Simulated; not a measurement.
All numbers below come from DFT PBE, scalar-relativistic, plane waves, PAW. All cells share a 420 eV cutoff and Γ-centred k meshes spaced at most about 0.3 Å⁻¹ (about 0.25 or finer for metals, 2π included). No spin polarisation.

These are static total energies at zero pressure.

Two forms of ZrGa₂SiTe₂ were relaxed alike.

A.

```
Zr Ga Si Te
1.0
     3.94411    0.00000    0.00000
    -1.97206    3.41570    0.00000
     0.00000    0.00000   11.09324
Zr Ga Si Te
1 2 1 2
Direct
  0.00000 0.00000 0.00000
  0.33333 0.66667 0.60569
  0.66667 0.33333 0.39431
  0.00000 0.00000 0.50000
  0.33333 0.66667 0.16571
  0.66667 0.33333 0.83429
```

B.

```
Zr Ga Si Te
1.0
     3.94584    0.00000    0.00000
     0.00000    4.09146    0.00000
     0.00000    0.00000    8.96537
Zr Ga Si Te
1 2 1 2
Cartesian
  1.9729 2.0457 7.5458
  1.9729 2.0457 1.5669
  1.9729 0.0000 5.3578
  1.9729 0.0000 2.9036
  0.0000 0.0000 8.6878
  0.0000 2.0457 5.3169
```

Question: Which form is favoured at zero pressure, and by what margin per atom?

Answer: A is lower, by 114 meV/atom. A has space group P-3m1 (No. 164), 24.9 Å³/atom and no gap on its mesh; B has space group Pmm2 (No. 25), 24.1 Å³/atom and no gap. Counting Si or Te atoms around Ga and Zr (for each partner element, those within 1.25 times its shortest distance or 1.15 times the sum of covalent radii, where it is the nearest in units of that sum or under 1.3; a slash parts the counts of unlike sites), A has Zr 6, Ga 3 and B has Zr 6, Ga 2/5. In A, Zr has 6 Te at 2.93 Å; Ga has 3 Si at 2.56 Å; Si is surrounded by 6 Ga at 2.56 Å; Te has 3 Zr at 2.93 Å. In B, Zr is surrounded by 6 Te at 2.98–3.06 Å and 3 Ga at 2.99–3.00 Å; Ga on its first site has 2 Si at 2.44 Å, 1 Zr at 2.99 Å and 4 Te at 3.39 Å; Si is surrounded by 3 Ga at 2.44–2.45 Å; Te on its first site is surrounded by 4 Zr at 3.06 Å and 4 Ga at 3.39 Å; 2 more sites not described. Both come from invented guesses. The lowest form computed isn't among them: it has space group P-3m1 (No. 164), 26.6 Å³/atom and lies 30 meV/atom below the best shown.

No dispersion correction is applied, so the spacing and binding between layers, chains or molecules are poorly described (P-3m1), and this can change margins and order among such cells. These runs have no spin–orbit coupling, which can matter for Te. Cells relaxed within their symmetry can be saddle points. Some candidate types were left out of the draw beforehand, so a known form may be missing.
